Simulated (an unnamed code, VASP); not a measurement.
PtSe: VASP and the unnamed code over several settings

```
Pt Se
1.0
     0.00000    3.03745    3.03745
     3.03745    0.00000    3.03745
     3.03745    3.03745    0.00000
Pt Se
1 1
Direct
  0.00000 0.00000 0.00000
  0.25000 0.25000 0.25000
```

The cell comes from a database or a generator and needn't be the stable form of this composition.

Single points on this cell with VASP 6.6.1 and the unnamed code. Each row is one pair of runs. Alike in all rows: VASP's potentials, cutoff: VASP PAW PBE potentials, release 64 (Pt, Se), 520 eV.

```tsv
level	spin	k mesh	smearing	unnamed code's potentials, cutoff	gap on the k mesh at the Fermi level (eV), VASP	gap on the k mesh at the Fermi level (eV), the unnamed code	pressure (GPa), VASP	pressure (GPa), the unnamed code	net moment per atom (μB), VASP	net moment per atom (μB), the unnamed code
PBE+U (Pt d U = 4 eV)	collinear, ferromagnetic start	5 × 5 × 5	gaussian, width 0.05 eV	unnamed-code PAW, 420 eV	none	none	-11.9	-10.5	0.05	0.05
PBE+U (Pt d U = 4 eV)	collinear, zero start	5 × 5 × 5	gaussian, width 0.05 eV	unnamed-code PAW, 420 eV	none	none	-11.9	-10.5	0.00	0.05
PBE+U (Pt d U = 2 eV)	collinear, ferromagnetic start	5 × 5 × 5	gaussian, width 0.05 eV	unnamed-code PAW, 420 eV	none	none	-11.3	-10.7	0.00	0.00
r2SCAN+U (Pt d U = 4 eV)	collinear, ferromagnetic start	5 × 5 × 5	gaussian, width 0.05 eV	unnamed-code PAW, 500 eV	none	none	-13.7	-12.6	0.45	0.45
PBE	off	8 × 8 × 8	fermi-dirac, width 0.05 eV	unnamed-code PAW, 420 eV	none	none	-11.1	-11.1	-	-
```

Pressure (GPa): the two programs differ by at most 1.38; net moment per atom (μB): the two programs differ by at most 0.05.

A gap of «none» marks a metal or a gap that the smearing closes.

Caveats: the PAW data sets were made with another functional, which shifts forces and pressure a little (VASP); the magnetic or orbital state may not be the lowest (unnamed code); the starting moments weren't kept (unnamed code); the PAW data sets come from PBE, with cores solved anew for the run's functional, which leaves a small shift of forces and pressure (unnamed code).

Wall times: PBE single point in the unnamed code, 2.6 s on one thread; PBE+U single point in the unnamed code (3 runs), 4 to 4.6 s each on 2 threads; r2SCAN+U single point in the unnamed code, 9.8 s on 2 threads. They ran on various AMD EPYC, Arm Neoverse and Intel Xeon processors. Each time covers all that its run computed. The hosts were shared, so the times are rough. The unnamed code was a development build.
